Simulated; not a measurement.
NbH2: rattling a relaxed structure

The cell was reached from a generator's guess, though it ends in a space group that the part of the Crystallography Open Database at hand lists for this formula.

These are results of DFT PBE, scalar-relativistic, plane waves, PAW, not measurements. Cutoff 420 eV; k points 14×14×14 on the computed 3-atom cell (Γ-centred); Gaussian smearing, width 0.10 eV; no spin polarisation.

The cell below (3 atoms, space group Fm-3m (No. 225)) is relaxed within its symmetry.

```
Nb H
1.0
     0.00000    2.27998    2.27998
     2.27998    0.00000    2.27998
     2.27998    2.27998    0.00000
Nb H
1 2
Direct
  0.00000 0.00000 0.00000
  0.25000 0.25000 0.25000
  0.75000 0.75000 0.75000
```

For the test a repeat of it with 6 atoms (edges 3.22, 3.22, 5.58 Å) was strained at random (σ = 1.5 % a component), the atoms were moved at random (σ = 0.05 Å), and all was relaxed again on a coarse 8×8×8 mesh (in the run’s order of axes) with 0.20 eV smearing, with no symmetry imposed.

Q: Is the structure stable against such a distortion?

A: It returns, within 1 meV/atom of the unmoved cell on that mesh and with the same symmetry when read at 0.1 Å. So it is stable against the distortions that fit this cell and that this random move excites. Modes that don't fit the cell aren't tested.

Wall-clock times, where recorded: PBE single point (6 atoms), 2.1 s; PBE cell relaxation (2 runs, 3 to 6 atoms), 6 to 86 s each. They ran on one thread of AMD EPYC 7R43 (Zen 3). The times give a sense of scale, and aren't a controlled comparison. The hosts were shared, so the times are rough. The program was a development build.
